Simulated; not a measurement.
Input

```yaml
crystal:
  lattice:
    - [2.3324620846, 0.0, 0.0]
    - [0.0, 2.3324620846, 0.0]
    - [0.0, 0.0, 2.3324620846]
  atoms:
    - { symbol: Mn, position: [0.0, 0.0, 0.0] }
hamiltonian:
  xc: pbesol
  pseudopotentials:
    kind: paw
    paw:
      Mn: "pseudopotentials/Mn.paw"
basis:
  ecutwfc: 420
  fft_grid_basis: typed
kpoints:
  mp_grid: { grid: [13, 13, 13], shift: [0, 0, 0] }
magnetization:
  spin_polarized: false
scf:
  occupations: { method: fermi_dirac, width: 0.1 }
relax:
  max_steps: 60
  f_tol: 0.01
  cell: {}
```

Output

```
Warning: the record states the generating functional pbe (its physics header spells it `PBE`), which answers neither for hamiltonian.xc's functional nor for the pbesol family's — results may be inconsistent (PPs are generated against a specific XC)
Engine: dft, x86_64-unknown-linux-gnu
Pseudopotentials: kind: paw
Pseudopotential: Mn, paw, valence charge 15, recommended cutoff 420 eV (normal) 
Functional definition: PBEsol
  exchange = pbesol_x
  correlation = pbesol_c
Crystal: 1 atoms, lattice volume = 12.689 Å³
Basis set: ecut = 420 eV, 251 PW (Γ), exchange–correlation on 32×32×32 points (8 copies of the dense FFT grid, shifted against one another)
Bands: 12, of which v1, the nominal top of the filled ones, is band 8 counted from 1 (7 counted from 0)
Symmetry: 48 space group operations
Space group: Pm-3m (ITA 221), of the structure as read, at distance tolerance 2.3e-5 Å
k-points: 84 of 2197
Non-local potential: Mn, projectors of the file, l = 0: 3, l = 1: 2, l = 2: 3, l = 3: 1
PAW form: soft (Blöchl's): semilocal exchange-correlation on the pseudo side does not see the compensation charge
PAW frozen core: Mn, regenerated for the run's functional, and the local potential with it (the file was generated under x = pbe(κ = 0.804, μ = 0.2195149727645171), c = pbe(β = 0.06672455060314922))
PAW one-centre angular grid: Mn, 590 points (default); XC on 64 Gauss nodes
Initial density: superposition of atomic densities (neutral atoms: chi_scale 0, normalization atom), corrected by the library's trained network
Initial wavefunctions: pseudopotential atomic-orbital guess
Functional: x = pbesol(κ = 0.804, μ = 0.12345679012345678), c = pbesol(β = 0.046)
SCF iter   1: F=—  HF=-3867.769857 eV  |F-HF|=—  |Δ(HF+E_count)|=         —  Δρ=1.59e-2  dr2=1.97e-2  ethr=1.77e-3  ⟨swp⟩=4.0  Hψ=4769  notcnv=0
SCF iter   2: F=—  HF=-3867.766170 eV  |F-HF|=—  |Δ(HF+E_count)|=   3.69e-3  Δρ=6.89e-3  dr2=4.09e-3  ethr=1.31e-4  ⟨swp⟩=2.0  Hψ=1932  notcnv=0
SCF iter   3: F=—  HF=-3867.765279 eV  |F-HF|=—  |Δ(HF+E_count)|=   8.91e-4  Δρ=3.40e-4  dr2=1.21e-5  ethr=2.72e-5  ⟨swp⟩=2.3  Hψ=1354  notcnv=0
SCF iter   4: F=—  HF=-3867.765281 eV  |F-HF|=—  |Δ(HF+E_count)|=   2.14e-6  Δρ=9.11e-5  dr2=4.57e-7  ethr=8.08e-8  ⟨swp⟩=2.0  Hψ=1526  notcnv=0
iter 5 did not close the SCF: its close was put off for the readings that it lacked (scf_convergence_deferred on its scf_iter line)
SCF iter   5: F=-3867.765281 eV  HF=-3867.765281 eV  |F-HF|=1.02e-9  |Δ(HF+E_count)|=   2.84e-7  Δρ=4.58e-6  dr2=6.15e-10  ethr=3.05e-9  ⟨swp⟩=2.1  Hψ=1346  notcnv=0
SCF iter   6: F=-3867.765281 eV  HF=-3867.765281 eV  |F-HF|=1.32e-11  |Δ(HF+E_count)|=   2.83e-9  Δρ=3.37e-7  dr2=8.61e-12  ethr=4.10e-12  ⟨swp⟩=2.0  Hψ=3311  notcnv=0
SCF 1 converged in 6 iterations: F = -3867.765281 eV  dr2 = 8.61e-12
relax step   1: F+E_penalty+E_count = -3867.76528149 eV  Δ(F+E_penalty+E_count) = +0.000e0 eV  max|allowed force component| = 0.000e0 eV/Å  Δτ_max = 0.0000 Å  P = -19.362 GPa  Ω = 12.689 Å³  (6 SCF iters, dr2 threshold 1.00e-7 eV, accepted)
...
SCF iter   5: F=-3867.848323 eV  HF=-3867.848323 eV  |F-HF|=3.82e-11  |Δ(HF+E_count)|=   8.61e-9  Δρ=1.80e-6  dr2=1.43e-10  ethr=6.67e-10  ⟨swp⟩=4.0  Hψ=3128  notcnv=0
SCF 4 converged in 5 iterations: F = -3867.848323 eV  dr2 = 1.43e-10
relax step   4: F+E_penalty+E_count = -3867.84832271 eV  Δ(F+E_penalty+E_count) = -4.381e-4 eV  max|allowed force component| = 0.000e0 eV/Å  Δτ_max = 0.0000 Å  P = +0.003 GPa  Ω = 11.439 Å³  energy of the carried Pulay correction = +2.217e-4 eV  (5 SCF iters, dr2 threshold 1.00e-7 eV, accepted)
Initial wavefunctions: pseudopotential atomic-orbital guess (no wavefunctions were taken with the density)
iter 1 solved again at ethr=6.97e-10 eV; its pass at ethr=3.10e-3 eV (dr2=1.04e-7 eV) is discarded
SCF iter   1: F=—  HF=-3867.848097 eV  |F-HF|=—  |Δ(HF+E_count)|=         —  Δρ=8.88e-5  dr2=1.12e-7  ethr=6.97e-10  ⟨swp⟩=3.3  Hψ=8052  notcnv=0
SCF iter   2: F=—  HF=-3867.848106 eV  |F-HF|=—  |Δ(HF+E_count)|=   8.84e-6  Δρ=5.24e-5  dr2=1.08e-7  ethr=6.97e-10  ⟨swp⟩=2.0  Hψ=1569  notcnv=0
SCF iter   3: F=—  HF=-3867.848106 eV  |F-HF|=—  |Δ(HF+E_count)|=   5.50e-8  Δρ=4.76e-5  dr2=1.65e-7  ethr=6.97e-10  ⟨swp⟩=2.3  Hψ=1484  notcnv=0
SCF iter   4: F=—  HF=-3867.848106 eV  |F-HF|=—  |Δ(HF+E_count)|=   4.58e-8  Δρ=4.25e-6  dr2=4.09e-10  ethr=6.97e-10  ⟨swp⟩=2.9  Hψ=1772  notcnv=0
SCF iter   5: F=-3867.848106 eV  HF=-3867.848106 eV  |F-HF|=2.73e-12  |Δ(HF+E_count)|=  3.65e-10  Δρ=2.47e-7  dr2=3.40e-12  ethr=1.00e-12  ⟨swp⟩=4.2  Hψ=4530  notcnv=0
SCF 5 converged in 5 iterations: F = -3867.848106 eV  dr2 = 3.40e-12
relax step   5: F+E_penalty+E_count = -3867.84810578 eV  Δ(F+E_penalty+E_count) = +2.169e-4 eV  max|allowed force component| = 0.000e0 eV/Å  Δτ_max = 0.0000 Å  P = +0.010 GPa  Ω = 11.439 Å³  stress off target by 1.03e-2 GPa  SCF on the basis re-selected at this cell (its energy is not comparable with the rows above)  (5 SCF iters)
basis re-selected at this cell: Δ(F+E_penalty+E_count) = +2.169e-4 eV, ΔP = +0.007 GPa vs the last step (what re-selecting the basis moved, of the pressure what is left beyond the Pulay correction that the steps carried, after the strain that the cell walked since its last selection, with what the two solves' SCF thresholds leave and, on support functions, any second-order correction that the steps lacked; it is no measure of the basis error at this ecutwfc). This SCF's stress stands 1.03e-2 GPa from its target on what of the cell is left free (relax.cell.stress_tol is 5.00e-2 GPa) and its largest allowed force component is 0.00e0 eV/Å (relax.f_tol is 1.00e-2 eV/Å): within both
SCF converged after 5 iterations
Free energy (F): -3867.848106 eV
Harris-Foulkes:  -3867.848106 eV  (|F-HF|=2.73e-12)
Internal energy: -3867.790533 eV  (E = F + TS)
E sigma→0 (E₀):  -3867.819320 eV
Entropy (-TS):   -0.057572 eV (-57.572 meV/atom)
Fermi energy:    19.048982 eV
--- Per-component energies (eV) ---
  E_band       = -177.210886
  E_kinetic    = 310.944878
  E_local      = -1707.306858  (includes V_loc(G=0)·N_el)
  E_nonlocal   = 241.341923
  E_hartree    = 710.940721
  E_xc         = -114.698886
  E_vxc        = -147.551876  (∫ρ·V_xc dr)
  E_paw        = -1269.267914  (= ΣΔE_a)
  E_vpaw       = -296.520294  (= ΣTr[D̂ρ^β])
  E_aug_tail   = -0.000009  (compensation charges beyond the density's cutoff)
  E_ewald      = -2039.914038
  E_core_change = 0.169650  (= ΣΔE_core)
  E_smearing   = -0.057572  (= −TS)
  E_closure    = 0.000000  (closes the sum)
  Σ components = -3867.848106   (vs F -3867.848106, Δ=0.00e0)
--- Forces (eV/Å), atoms counted from 1 ---
  atom   1  Mn     0.00000000     0.00000000     0.00000000
  max |Σ_I F_I| component: 4.11e-33 eV/Å
--- Stress (GPa, compression-positive) ---
        0.010292       0.000000       0.000000
        0.000000       0.010292      -0.000000
        0.000000      -0.000000       0.010292
  P = ⅓ Tr σ = 0.0103 GPa (0.103 kbar)
--- Relaxed structure (4 steps of the walk, 4 accepted, 1 SCFs on fresh bases) ---
  F+E_penalty+E_count = -3867.84810578 eV   max|allowed force component| = 0.000e0 eV/Å   (the final SCF, on the basis selected at the relaxed cell)
  cell:  # Å, volume = 11.4391 Å³
    - [2.253187472594223, 6.740754805355325e-34, -1.1234591342258874e-34]
    - [4.17284821283901e-34, 2.253187472594223, 2.5679065925163143e-34]
    - [-1.1234591342258874e-34, 2.5679065925163143e-34, 2.253187472594223]
  atoms:
    - { symbol: Mn, position: [0.0, 0.0, 0.0] }
```

Time and hardware: the PBEsol relaxation behind this took 1.9 s (wall time) on 2 threads (processor not recorded). The program was a development build.
